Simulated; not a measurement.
# Is this MgCd3Te4 stable against decomposition?

Level of theory: DFT PBE, scalar-relativistic, plane waves, PAW. All cells share a 420 eV cutoff and Γ-centred k meshes spaced at most about 0.3 Å⁻¹ (2π included). No spin polarisation.

Formation energies are uncorrected and refer to the elements' standard structures at the same level.

These are static total energies at zero pressure. These runs have no spin–orbit coupling, which can matter for Te. The reference form of Te is held partly by dispersion forces, which this level lacks.

The competitors are the elements and 14 reference phases of this chemical system (from databases or known types, among them CdTe, Mg15Cd, Mg2Cd, Mg3Cd, Mg5Cd, Mg5Te, Mg7Cd, MgCd), relaxed at the same level; other known phases may be missing.

The candidate was reached from: Mg and Cd ordered on zinc blende sites.

```cif
data_structure
_symmetry_space_group_name_H-M 'P-43m'
_symmetry_Int_Tables_number 215
_cell_length_a 6.5911
_cell_length_b 6.5911
_cell_length_c 6.5911
_cell_angle_alpha 90.000
_cell_angle_beta 90.000
_cell_angle_gamma 90.000
_cell_volume 286.34
loop_
_atom_site_label
_atom_site_type_symbol
_atom_site_symmetry_multiplicity
_atom_site_Wyckoff_symbol
_atom_site_fract_x
_atom_site_fract_y
_atom_site_fract_z
_atom_site_occupancy
Mg1 Mg 1 a 0.00000 0.00000 0.00000 1
Cd1 Cd 3 c 0.00000 0.50000 0.50000 1
Te1 Te 4 e 0.75271 0.75271 0.24729 1
```

Problem. Is it stable, and against what?

Solution. Too close to call. Its formation energy is -0.566 eV/atom. The lowest competing mixture at this composition is this:

```
phase       space group             source  share of atoms  ΔE_f (eV/atom)
 CdTe   F-43m (No. 216)                COD          0.7500          -0.464
 MgTe  P6_3mc (No. 186)  Materials Project          0.2500          -0.883
```

The mixture lies at -0.569 eV/atom, and the candidate lies level with it within the noise. The candidate matches no cell in the subsets of the Crystallography Open Database and the Materials Project at hand. Checks: no imaginary mode at Γ (other wave vectors untested).
